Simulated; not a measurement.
**Kick test of a cell of MgF2**

The cell was found from a structure generator's guess, not taken from experiment.

Computed with an electronic-structure code, DFT PBE, scalar-relativistic, plane waves, PAW. Settings: cutoff 420 eV, Γ-centred mesh 10×10×10 on the computed 3-atom cell, Gaussian smearing of 0.02 eV; no spin polarisation.

The cell below (3 atoms, space group Imm2 (No. 44)) is relaxed within its symmetry.

```
CELL_PARAMETERS angstrom
-1.54539 2.54069 2.15181
1.54539 -2.54069 2.15181
1.54539 2.54069 -2.15181
ATOMIC_POSITIONS crystal
Mg 0.35398 0.85398 0.50000
F 0.98719 0.22974 0.75745
F 0.47230 0.22974 0.24255
```

For the test a repeat of it with 6 atoms (edges 3.09, 3.67, 6.66 Å) was strained at random (σ = 1.5 % a component), the atoms were moved at random (σ = 0.15 Å), and all was relaxed again on a coarse 6×6×2 mesh (in the run’s order of axes) with 0.10 eV smearing, with no symmetry imposed.

Question: What happens?

Answer: It returns, within 1 meV/atom of the unmoved cell on that mesh and with the same symmetry when read at 0.1 Å. No instability shows in this cell; modes of other wave vectors, which need another repeat, aren't tested.

Wall times, where recorded: PBE single point (6 atoms), 3.1 s; PBE cell relaxation (2 runs, 3 to 6 atoms), 55 to 96 s each. They ran on one thread of Arm Neoverse V2. The times give a sense of scale, and aren't a controlled comparison. The hosts were shared with other jobs. The program was a development build.
